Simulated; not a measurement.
A relaxation computed with an electronic-structure code, from input to last step.

```yaml
crystal:
  lattice:
    - [0.0, 3.1049694166, 3.1049694166]
    - [3.1049694166, 0.0, 3.1049694166]
    - [3.1049694166, 3.1049694166, 0.0]
  atoms:
    - { symbol: Hf, position: [0.0, 0.0, 0.0] }
    - { symbol: Be, position: [0.375, 0.875, 0.375] }
    - { symbol: Be, position: [0.375, 0.375, 0.875] }
    - { symbol: Be, position: [0.375, 0.375, 0.375] }
    - { symbol: Be, position: [0.875, 0.375, 0.375] }
    - { symbol: Be, position: [0.75, 0.75, 0.75] }
basis:
  ecutwfc: 420
kpoints:
  mp_grid: { grid: [6, 6, 6] }
hamiltonian:
  xc: pbe
scf:
  occupations: { method: gaussian, width: 0.1 }
  lower_state_search: "off"
output:
  forces: true
  stress: true
  eigenvalues: true
relax:
  adjacent_minimum: "off"
  f_tol: 0.04
  max_steps: 70
  cell: { stress_tol: 0.4 }
```

```bash
dft run input.yaml --threads 1 --pin off --max-ram 2560MiB --backend cpu --events-out ev --progress --plain --runs-dir out
```

Method: DFT PBE, scalar-relativistic, plane waves, PAW.

Of 5 frames 5 are shown, positions in Å and forces in eV/Å; the SCF threshold varies from step to step. Steps run on the plane waves of an earlier cell, with a Pulay correction in the pressure. The basis is chosen afresh for the last frame, the zero of the energies, and at times for earlier ones too; energy and pressure step there, also at an unchanged geometry.

```xyz
6
Lattice="0.0000 3.1050 3.1050 3.1050 0.0000 3.1050 3.1050 3.1050 0.0000" Properties=species:S:1:pos:R:3:forces:R:3 pbc="T T T" step=1 free_energy_over_end_meV_per_atom=24.74 pressure_GPa=9.39
Hf    0.0000    0.0000    0.0000    0.0000    0.0000    0.0000
Be    3.8812    2.3287    3.8812    0.2118   -0.2118    0.2118
Be    3.8812    3.8812    2.3287    0.2118    0.2118   -0.2118
Be    2.3287    2.3287    2.3287   -0.2118   -0.2118   -0.2118
Be    2.3287    3.8812    3.8812   -0.2118    0.2118    0.2118
Be    4.6575    4.6575    4.6575    0.0000    0.0000    0.0000
6
Lattice="0.0000 3.1805 3.1805 3.1805 0.0000 3.1805 3.1805 3.1805 0.0000" Properties=species:S:1:pos:R:3:forces:R:3 pbc="T T T" step=2 free_energy_over_end_meV_per_atom=1.50 pressure_GPa=0.03
Hf    0.0000    0.0000    0.0000    0.0000    0.0000    0.0000
Be    3.9837    2.3774    3.9837    0.1259   -0.1259    0.1259
Be    3.9837    3.9837    2.3774    0.1259    0.1259   -0.1259
Be    2.3774    2.3774    2.3774   -0.1259   -0.1259   -0.1259
Be    2.3774    3.9837    3.9837   -0.1259    0.1259    0.1259
Be    4.7708    4.7708    4.7708    0.0000    0.0000    0.0000
6
Lattice="0.0000 3.1830 3.1830 3.1830 0.0000 3.1830 3.1830 3.1830 0.0000" Properties=species:S:1:pos:R:3:forces:R:3 pbc="T T T" step=3 free_energy_over_end_meV_per_atom=0.59 pressure_GPa=-0.16
Hf    0.0000    0.0000    0.0000    0.0000    0.0000    0.0000
Be    3.9916    2.3745    3.9916    0.0667   -0.0667    0.0667
Be    3.9916    3.9916    2.3745    0.0667    0.0667   -0.0667
Be    2.3745    2.3745    2.3745   -0.0667   -0.0667   -0.0667
Be    2.3745    3.9916    3.9916   -0.0667    0.0667    0.0667
Be    4.7746    4.7746    4.7746    0.0000    0.0000    0.0000
6
Lattice="0.0000 3.1824 3.1824 3.1824 0.0000 3.1824 3.1824 3.1824 0.0000" Properties=species:S:1:pos:R:3:forces:R:3 pbc="T T T" step=4 free_energy_over_end_meV_per_atom=0.24 pressure_GPa=0.02
Hf    0.0000    0.0000    0.0000    0.0000    0.0000    0.0000
Be    3.9960    2.3687    3.9960   -0.0007    0.0007   -0.0007
Be    3.9960    3.9960    2.3687   -0.0007   -0.0007    0.0007
Be    2.3687    2.3687    2.3687    0.0007    0.0007    0.0007
Be    2.3687    3.9960    3.9960    0.0007   -0.0007   -0.0007
Be    4.7735    4.7735    4.7735    0.0000    0.0000    0.0000
6
Lattice="0.0000 3.1824 3.1824 3.1824 0.0000 3.1824 3.1824 3.1824 0.0000" Properties=species:S:1:pos:R:3:forces:R:3 pbc="T T T" step=5 free_energy_over_end_meV_per_atom=0.00 pressure_GPa=0.04
Hf    0.0000    0.0000    0.0000    0.0000    0.0000    0.0000
Be    3.9960    2.3687    3.9960   -0.0008    0.0008   -0.0008
Be    3.9960    3.9960    2.3687   -0.0008   -0.0008    0.0008
Be    2.3687    2.3687    2.3687    0.0008    0.0008    0.0008
Be    2.3687    3.9960    3.9960    0.0008   -0.0008   -0.0008
Be    4.7735    4.7735    4.7735    0.0000    0.0000    0.0000
```

The start puts this composition into another compound's structure type, which needn't suit it. At the end the space group is F-43m (tolerance 0.05 Å).

It took 10 s on 1 thread of AMD EPYC 7B13 (Zen 3), with other jobs on the host, peak memory 0.4 GiB.

The k mesh is coarse. Spin–orbit coupling is left out, which can shift energies with elements as heavy as these.